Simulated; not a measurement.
Computed with DFT PBE, scalar-relativistic, plane waves, PAW. All cells share a 420 eV cutoff and Γ-centred k meshes spaced at most about 0.3 Å⁻¹ (about 0.25 or finer for metals, 2π included). Spin is collinear.

Temperature and zero-point effects are left out.

Two forms of MgAuC4N4 were relaxed alike.

1. (parallel moments up to 0.4 μB)

```
Mg C Au N
1.0
     6.33354    0.00000    0.00000
     0.00000    6.33354    0.00000
     0.00000    0.00000    6.33354
Mg C Au N
1 4 1 4
Cartesian
  0.0000 0.0000 0.0000
  1.2586 1.2586 1.2586
  1.2586 5.0749 5.0749
  5.0749 1.2586 5.0749
  5.0749 5.0749 1.2586
  3.1668 3.1668 3.1668
  1.9325 1.9325 1.9325
  1.9325 4.4011 4.4011
  4.4011 1.9325 4.4011
  4.4011 4.4011 1.9325
```

2. (parallel moments up to 0.3 μB)

```
Mg C Au N
1.0
     6.12640    0.00000    0.00000
     0.00000    6.12640    0.00000
     0.00000    0.00000    6.12640
Mg C Au N
1 4 1 4
Cartesian
  3.0632 3.0632 3.0632
  1.2076 1.2076 1.2076
  1.2076 4.9188 4.9188
  4.9188 1.2076 4.9188
  4.9188 4.9188 1.2076
  0.0000 0.0000 0.0000
  1.8816 1.8816 1.8816
  1.8816 4.2448 4.2448
  4.2448 1.8816 4.2448
  4.2448 4.2448 1.8816
```

Task: Which arrangement of the elements on these sites is preferred, and by what margin?

Result: Cell 2 is lower, by 271 meV/atom. The two share one framework of sites and differ in which element sits where. Cell 1 has space group P-43m (No. 215), 25.4 Å³/atom and no gap on its mesh; cell 2 has space group P-43m (No. 215), 23.0 Å³/atom and no gap. The shortest distance is 1.17 Å (C–N) in cell 1 and 1.17 Å (C–N) in cell 2. The denser one is the lower, and pressure would at first widen the difference. Even the lower one lies +0.34 eV/atom against the reference forms of the elements (uncorrected), so neither is stable at this level. In cell 1, around Mg lie 4 C at 2.18 Å; C has 1 N at 1.17 Å and 1 Mg at 2.18 Å; around Au lie 4 N at 2.14 Å; N has 1 C at 1.17 Å and 1 Au at 2.14 Å. In cell 2, Mg is surrounded by 4 N at 2.05 Å; around C lie 1 N at 1.17 Å and 1 Au at 2.09 Å; around Au lie 4 C at 2.09 Å; N is surrounded by 1 C at 1.17 Å and 1 Mg at 2.05 Å. Both come from invented guesses.

These runs have no spin–orbit coupling, which can matter for Au. Another magnetic order may lie lower. Cells relaxed within their symmetry can be saddle points.
